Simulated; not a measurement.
The system is CuTe.

```
CELL_PARAMETERS angstrom
6.33712 3.16856 3.16856
3.16856 6.33712 3.16856
3.16856 3.16856 6.33712
ATOMIC_POSITIONS crystal
Cu 0.00000 0.00000 0.00000
Cu 0.50000 0.50000 0.50000
Te 0.12500 0.12500 0.12500
Te 0.62500 0.62500 0.62500
```

The cell comes from a database or a generator and needn't be the stable form of this composition.

The cell isn't the ideal one: another cell of the same crystal, with 4 atoms.

Base run:

- Program: an electronic-structure code
- Functional: r2SCAN
- Potentials or basis: built-in PAW
- Cutoff: 500 eV (not typed: the program's choice for these potentials)
- k mesh: 5 × 5 × 5
- Occupations: gaussian, width 0.05 eV
- Spin: collinear spin, antiferromagnetic start
- Starting moments: [0.6, -0.6, 0.0, 0.0] μB

Its results: band gap on the k mesh none (metal or under the smearing width); pressure -8.5 GPa; net moment 0.00 μB per cell.

Question: The run is repeated on the same cell with these changes: hubbard terms from none to Cu d U = 7 eV; hubbard projectors from none to ortho-atomic (the default). What comes out?

Answer: Band gap on the k mesh none (metal or under the smearing width); pressure -7.6 GPa; net moment 0.00 μB per cell.

Caveats: the magnetic or orbital state may not be the lowest; the PAW data sets come from PBE, with cores solved anew for the run's functional, which leaves a small shift of forces and pressure; the starting moments weren't kept; the U is typed as a test and isn't derived for this compound (some runs).

Wall times with 4 atoms in the input: r2SCAN+U single point, 44 s; r2SCAN single point, 49 s. They ran on 2 threads of Intel Xeon at 2.7 GHz. Launch command: `dft run input.yaml --threads 2 --pin off --max-ram 5632MiB --backend cpu --events-out ev --progress --plain --runs-dir out`. This isn't a like-for-like benchmark. The hosts were shared, and the program was a development build.
